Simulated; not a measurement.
Method: DFT PBE, scalar-relativistic, plane waves, PAW. Settings: cutoff 420 eV, Γ-centred meshes spaced at most about 0.3 Å⁻¹, and about 0.25 Å⁻¹ or finer for metals (2π included), Gaussian smearing. No spin polarisation.

All energies are static (0 K, no zero-point motion).

**Question.** Order these relaxed structures of Ge3As2 by energy, lowest first, with the energy over the lowest of them.
A.

```
Ge As
1.0
     3.75033    0.00000    0.00000
    -1.87516    3.24788    0.00000
     0.00000    0.00000   17.41986
Ge As
6 4
Direct
  0.00000 0.00000 0.25000
  0.00000 0.00000 0.75000
  0.33333 0.66667 0.93766
  0.66667 0.33333 0.43766
  0.33333 0.66667 0.56234
  0.66667 0.33333 0.06234
  0.33333 0.66667 0.14659
  0.66667 0.33333 0.64659
  0.33333 0.66667 0.35341
  0.66667 0.33333 0.85341
```

B.

```
Ge As
1.0
     3.40953   -5.19176    0.00000
     3.40953    5.19176    0.00000
     0.00000    0.00000    5.76395
Ge As
6 4
Direct
  0.00000 0.00000 0.50000
  0.50000 0.50000 0.00000
  0.09400 0.40600 0.25000
  0.40600 0.09400 0.75000
  0.59400 0.90600 0.25000
  0.90600 0.59400 0.75000
  0.66174 0.33826 0.37289
  0.83826 0.16174 0.87289
  0.16174 0.83826 0.12712
  0.33826 0.66174 0.62711
```

C.

```
Ge As
1.0
     5.13087    0.00000    0.00000
     0.00000    3.76765    0.00000
    -1.53503    0.00000    5.87104
Ge As
3 2
Direct
  0.21341 0.50000 0.12658
  0.04797 0.00000 0.37488
  0.55004 0.00000 0.11777
  0.91917 0.50000 0.71773
  0.58197 0.00000 0.71183
```

**Answer.** C (0 meV/atom), A (34 meV/atom), B (64 meV/atom). Forms: C Pm; A P6_3/mmc; B Cmce. Counting As atoms around Ge (those within 1.25 times the shortest such distance or 1.15 times the sum of covalent radii; a plus sign parts nearer from farther groups; the shortest distance is added where it exceeds 1.18 times the sum of covalent radii; a slash parts the counts of unlike sites): C has Ge 1/3+1 from 3.0 Å; A has Ge 3/6; B has Ge 2/4. C holds Ge–Ge nets (shortest 2.57 Å) and As–As chains (shortest 2.55 Å) (bonds between like non-metal atoms; other contacts aren't counted). All come from invented guesses. The lowest form computed isn't among them: it has space group Imm2 (No. 44), 23.0 Å³/atom and lies 28 meV/atom below the best shown. Even the lowest of the cells shown lies +0.15 eV/atom against the elements.

The k mesh leaves some 4 meV/atom of noise in the energy of each metallic cell. No dispersion correction is applied, so the spacing and binding between layers, chains or molecules are poorly described (P6_3/mmc), and this can change margins and order among such cells. Cells relaxed within their symmetry can be saddle points. Some structure types and database cells were kept out of the candidates from the start, so a known form may be missing.
